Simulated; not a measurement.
Computed with DFT PBE, scalar-relativistic, plane waves, PAW. All cells share a 420 eV cutoff and Γ-centred k meshes spaced at most about 0.3 Å⁻¹ (about 0.25 or finer for metals, 2π included). No spin polarisation.

Energies over the elements count from the elements' standard structures at the same level (O₂ as a molecule), with no fitted energy shifts.

All energies are static (0 K, no zero-point motion). Larger cells and other orderings weren't all tried, so the list isn't exhaustive. Weakly bound directions are ill-defined at this level, which has no dispersion term. An odd number of electrons in the primitive cell allows no gap without spin; a larger cell or a magnetic state could open one.

A search for Zn2GaO2 gave 6 distinct relaxed structures. Coordination counts O atoms around Ga and Zn (those within 1.25 times the shortest such distance or 1.15 times the sum of covalent radii, 1.27 where that leaves under three; the shortest distance is added where it exceeds 1.18 times the sum of covalent radii). Cells relaxed within their symmetry can be saddle points.

Question: What is the best candidate for Zn2GaO2?

Answer: The one with space group P-3m1 (No. 164), reached from: Y2SO2 type (P-3m1). It has a = 3.335 Å, c = 8.154 Å, 15.7 Å³/atom, no gap on the mesh. Around Zn lie 3 O at 1.93 Å, 1 O at 2.40 Å, 3 Zn at 3.07 Å, 6 Zn at 3.34 Å and 3 Ga at 3.46 Å; Ga has 6 Ga at 3.34 Å, 6 O at 3.46 Å and 6 Zn at 3.46 Å; O is surrounded by 3 Zn at 1.93 Å, 1 Zn at 2.40 Å, 3 O at 3.08 Å, 6 O at 3.34 Å and 3 Ga at 3.46 Å. Its energy over the elements is −0.89 eV/atom. It lies below the elements, which doesn't yet make it stable against other compounds or structures. An observed structure of this formula, if there is one, may be missing.

```
Zn Ga O
1.0
     3.33519    0.00000    0.00000
    -1.66760    2.88836    0.00000
     0.00000    0.00000    8.15407
Zn Ga O
2 1 2
Direct
  0.66667 0.33333 0.64699
  0.33333 0.66667 0.35301
  0.00000 0.00000 0.00000
  0.33333 0.66667 0.64757
  0.66667 0.33333 0.35243
```

Question: How much higher is the P4/mmm structure with 20.3 Å³/atom and coordination Zn 2, Ga 4 from 2.7 Å (reached from: random cell)?

Answer: 0.38 eV/atom. It has no gap on its mesh.

Question: How much higher is the P6/mmm structure with 21.5 Å³/atom and coordination Zn 2, Ga 12 from 3.9 Å (reached from: random cell)?

Answer: 0.56 eV/atom. It has no gap on its mesh.
